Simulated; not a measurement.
# Zn8Al16O32B: the cost of one run

All numbers are computed with an electronic-structure code (PAW, plane waves).

## (1) The system as built

57 atoms (8 Zn, 16 Al, 32 O, 1 B); a = 8.091 Å, b = 8.091 Å, c = 8.091 Å, α = 90.00°, β = 90.00°, γ = 90.00°. All atoms were shaken off their sites by about 0.02 Å along each axis. Defect site 1: (0.493, 0.493, 0.382). Starting moments add up to 1 μB.

Plan of the steps: (2) PBEsol relaxation at the single k point (¼, ¼, ¼), on 8 threads of Arm Neoverse-N1; (3) HSE06 single point at the single k point (¼, ¼, ¼), on 8 threads of Arm Neoverse-N1.

## (2) Relaxing the atoms with PBEsol

Contents of in.yaml:

```yaml
crystal:
  lattice:
    - [8.090807, 0.000000, 0.000000]
    - [0.000000, 8.090807, 0.000000]
    - [0.000000, 0.000000, 8.090807]
  atoms:
    - { symbol: Zn, position: [0.873431, 0.372650, 0.379765] }
    - { symbol: Zn, position: [0.375500, 0.876299, 0.375451] }
    - { symbol: Zn, position: [0.374737, 0.375145, 0.873849] }
    - { symbol: Zn, position: [0.126303, 0.126853, 0.120982] }
    - { symbol: Zn, position: [0.875486, 0.876947, 0.876088] }
    - { symbol: Zn, position: [0.623308, 0.623048, 0.126292] }
    - { symbol: Zn, position: [0.622658, 0.123047, 0.622537] }
    - { symbol: Zn, position: [0.122178, 0.624101, 0.625487] }
    - { symbol: Al, position: [0.498135, 0.997819, 0.999288] }
    - { symbol: Al, position: [0.747375, 0.251164, 0.996784] }
    - { symbol: Al, position: [0.752353, 0.997296, 0.246459] }
    - { symbol: Al, position: [0.995808, 0.505034, 0.999327] }
    - { symbol: Al, position: [0.247301, 0.755454, 0.995477] }
    - { symbol: Al, position: [0.998621, 0.996585, 0.505478] }
    - { symbol: Al, position: [0.507533, 0.505968, 0.582275], spin: 0.111 }
    - { symbol: Al, position: [0.253110, 0.255320, 0.501870] }
    - { symbol: Al, position: [0.247574, 0.501298, 0.249331], spin: 0.111 }
    - { symbol: Al, position: [0.498290, 0.250530, 0.253223], spin: 0.111 }
    - { symbol: Al, position: [0.750150, 0.748517, 0.498392] }
    - { symbol: Al, position: [0.253047, 0.995013, 0.749071] }
    - { symbol: Al, position: [0.746620, 0.497756, 0.745105] }
    - { symbol: Al, position: [0.003073, 0.749736, 0.251523] }
    - { symbol: Al, position: [0.996215, 0.249762, 0.747463] }
    - { symbol: Al, position: [0.500027, 0.751185, 0.751261] }
    - { symbol: O, position: [0.515873, 0.014144, 0.230499] }
    - { symbol: O, position: [0.737157, 0.232980, 0.237061] }
    - { symbol: O, position: [0.516897, 0.239400, 0.014125] }
    - { symbol: O, position: [0.734969, 0.009758, 0.006474] }
    - { symbol: O, position: [0.012544, 0.512552, 0.233369] }
    - { symbol: O, position: [0.230545, 0.733088, 0.238085] }
    - { symbol: O, position: [0.012831, 0.738819, 0.017112] }
    - { symbol: O, position: [0.235661, 0.516031, 0.011003] }
    - { symbol: O, position: [0.011967, 0.011904, 0.737734] }
    - { symbol: O, position: [0.231941, 0.236427, 0.736385] }
    - { symbol: O, position: [0.014424, 0.238580, 0.510899] }
    - { symbol: O, position: [0.236026, 0.008208, 0.517858] }
    - { symbol: O, position: [0.267290, 0.265385, 0.270021] }
    - { symbol: O, position: [0.482127, 0.481684, 0.184543], spin: 0.111 }
    - { symbol: O, position: [0.485689, 0.259456, 0.487028], spin: 0.111 }
    - { symbol: O, position: [0.258484, 0.483992, 0.483421], spin: 0.111 }
    - { symbol: O, position: [0.509630, 0.512384, 0.736034] }
    - { symbol: O, position: [0.735631, 0.731919, 0.735106] }
    - { symbol: O, position: [0.514052, 0.738296, 0.512601], spin: 0.111 }
    - { symbol: O, position: [0.737900, 0.516099, 0.514763], spin: 0.111 }
    - { symbol: O, position: [0.767617, 0.763849, 0.261460] }
    - { symbol: O, position: [0.983688, 0.984446, 0.262729] }
    - { symbol: O, position: [0.987133, 0.760506, 0.483819] }
    - { symbol: O, position: [0.763231, 0.986099, 0.485055] }
    - { symbol: O, position: [0.763637, 0.261859, 0.764763] }
    - { symbol: O, position: [0.989348, 0.487578, 0.760330] }
    - { symbol: O, position: [0.986903, 0.269664, 0.985773] }
    - { symbol: O, position: [0.763306, 0.487306, 0.982798] }
    - { symbol: O, position: [0.259726, 0.762896, 0.761623] }
    - { symbol: O, position: [0.486992, 0.986300, 0.765043] }
    - { symbol: O, position: [0.486880, 0.762413, 0.987654] }
    - { symbol: O, position: [0.260078, 0.987267, 0.987937] }
    - { symbol: B, position: [0.492721, 0.493322, 0.383480], spin: 0.111 }
  symmetry: { detect: false }
kpoints:
  mp_grid: { grid: [1, 1, 1], shift: [0.25, 0.25, 0.25] }
hamiltonian:
  xc: pbesol
magnetization:
  spin_polarized: true
scf:
  occupations: { method: fermi_dirac, width: 0.01 }
relax:
  f_tol: 0.03
  max_steps: 80
  escape_saddle: false
  adjacent_minimum: "off"
output:
  forces: true
  eigenvalues: true
  populations: true
```

Run with:

```
$ dft run in.yaml --threads 8 --pin off --max-ram 13300MiB --runs-dir r --events-out ev --progress --plain
```

What time and memory should one allow on 8 threads of Arm Neoverse-N1, shared host?

About 3 min, with a peak of 1.7 GiB.
